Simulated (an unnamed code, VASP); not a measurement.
# Two plane-wave programs on Tl

```
Tl
1.0
    -1.91378    1.91378    1.91378
     1.91378   -1.91378    1.91378
     1.91378    1.91378   -1.91378
Tl
1
Cartesian
  0.0000 0.0000 0.0000
```

The cell was built by a generator and needn't be a form met in nature.

Alike in both runs: task relaxation of cell and atoms; functional BLYP; k mesh 12 × 12 × 12; occupations fermi-dirac, width 0.1 eV; no spin polarisation.

|  | VASP | unnamed code |
| --- | --- | --- |
| version | VASP 6.6.1 | unnamed code |
| potentials or method | VASP PAW PBE potentials, release 64 (Tl_d) | plane waves (420 eV) with PAW, scalar-relativistic |
| plane-wave cutoff (eV) | 600 | 420 |
| valence electrons in the cell | 13 | 13 |

The unnamed code gave:

- relaxed volume (Å³/atom): 35.55
- relaxed cell length with the largest relative difference (Å): 3.588
- energy change over the relaxation (meV/atom): -146

**Question.** Estimate VASP's values.

**Answer.** Relaxed volume (Å³/atom): 35.61; relaxed cell length with the largest relative difference (Å): 3.590; energy change over the relaxation (meV/atom): -150.

Caveats: the volume moved by over 15 % (VASP); the PAW data sets were made with another functional, which shifts forces and pressure a little (VASP). The runs have no spin-orbit coupling, so splittings on Tl are missing.

Time and hardware:

- unnamed code: 3.8 s of wall time on 2 threads of an Intel Xeon Platinum 8488C (Sapphire Rapids), started by `dft run input.yaml --threads 2 --pin off --max-ram 5120MiB --backend cpu --events-out ev --progress --plain --runs-dir out`.

Each time is that of a single run on a host shared with other jobs, which can slow it. The unnamed code's time covers its whole relaxation, of 6 steps. The unnamed code was a development build. These times show the scale of the cost.
